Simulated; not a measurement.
Molecular dynamics on a 2×2×2 supercell (16 atoms) of LuBi (rocksalt), relaxed with r2SCAN. Forces come from r2SCAN: a Nosé-Hoover thermostat at fixed volume, 800 K, steps of 3 fs. Spin polarisation is off, nuclei are classical, and the run is far too short for thermal averages.

```yaml
crystal:
  lattice:
    - [0.0, 6.203783417, 6.203783417]
    - [6.203783417, 0.0, 6.203783417]
    - [6.203783417, 6.203783417, 0.0]
  atoms:
    - { symbol: Lu, position: [0.0, 0.0, 0.0] }
    - { symbol: Bi, position: [0.25, 0.25, 0.25] }
    - { symbol: Lu, position: [0.0, 0.0, 0.5] }
    - { symbol: Bi, position: [0.25, 0.25, 0.75] }
    - { symbol: Lu, position: [0.0, 0.5, 0.0] }
    - { symbol: Bi, position: [0.25, 0.75, 0.25] }
    - { symbol: Lu, position: [0.0, 0.5, 0.5] }
    - { symbol: Bi, position: [0.25, 0.75, 0.75] }
    - { symbol: Lu, position: [0.5, 0.0, 0.0] }
    - { symbol: Bi, position: [0.75, 0.25, 0.25] }
    - { symbol: Lu, position: [0.5, 0.0, 0.5] }
    - { symbol: Bi, position: [0.75, 0.25, 0.75] }
    - { symbol: Lu, position: [0.5, 0.5, 0.0] }
    - { symbol: Bi, position: [0.75, 0.75, 0.25] }
    - { symbol: Lu, position: [0.5, 0.5, 0.5] }
    - { symbol: Bi, position: [0.75, 0.75, 0.75] }
kpoints:
  mp_grid: { grid: [2, 2, 2] }
hamiltonian:
  xc: r2scan
scf:
  occupations: { method: fermi_dirac, width: 0.069 }
md:
  ensemble: nvt_nose_hoover
  temperature: 800
  timestep: 3.0
  n_steps: 40
  initial_velocities: maxwell_boltzmann
  seed: 6673
```

Command: `dft run input.yaml --threads 4 --pin off --max-ram 3686MiB --backend cpu --events-out ev --progress --plain --runs-dir out`. It ended after 7.6 min on 4 threads of Arm Neoverse N1, on a shared host; peak host memory 3.1 GiB.

```csv
step,t (fs),T (K),free energy F from step 0 (meV/atom),kinetic energy (meV/atom),largest force (eV/Å)
0,0,800,0.0,96.9,0.00
1,3,797,0.3,96.6,0.10
2,6,789,1.3,95.7,0.20
3,9,776,2.9,94.1,0.31
4,12,758,5.1,91.9,0.41
5,15,736,7.8,89.1,0.52
6,18,708,11.2,85.8,0.63
7,21,677,15.0,82.1,0.74
8,24,642,19.3,77.8,0.84
```

The temperature goes from 800 K to 642 K in 24 fs. By the last step the atoms have moved 0.07 Å in the root mean square, the drift of the whole cell taken out, 0.10 Å at most. The job's limit cut the run after 8 of 40 steps.

Positions (Å) and forces (eV/Å) at step 8:
```
Lu  -0.006   0.027  -0.026     0.041   0.043   0.264
Bi   3.118   3.153   3.070    -0.037  -0.273   0.214
Lu   3.098   3.052  -0.026     0.012   0.378   0.453
Bi   6.291   6.199   3.141    -0.662   0.081  -0.341
Lu   3.082  -0.013   3.114     0.342   0.254  -0.238
Bi   6.186   3.175   6.170    -0.084  -0.671   0.248
Lu   6.281   3.111   3.062    -0.667   0.048  -0.014
Bi   9.263   6.203   6.140     0.338  -0.218   0.475
Lu  -0.049   3.119   3.165     0.268  -0.114  -0.513
Bi   3.133   6.265   6.232    -0.260  -0.660  -0.121
Lu   3.065   6.220   3.094     0.456  -0.205  -0.011
Bi   6.206   9.290   6.152    -0.040   0.125   0.437
Lu   3.084   3.005   6.232     0.129   0.567  -0.173
Bi   6.242   6.200   9.313    -0.338   0.013   0.001
Lu   6.191   6.145   6.231    -0.030   0.433  -0.058
Bi   9.250   9.270   9.386     0.533   0.199  -0.623
```
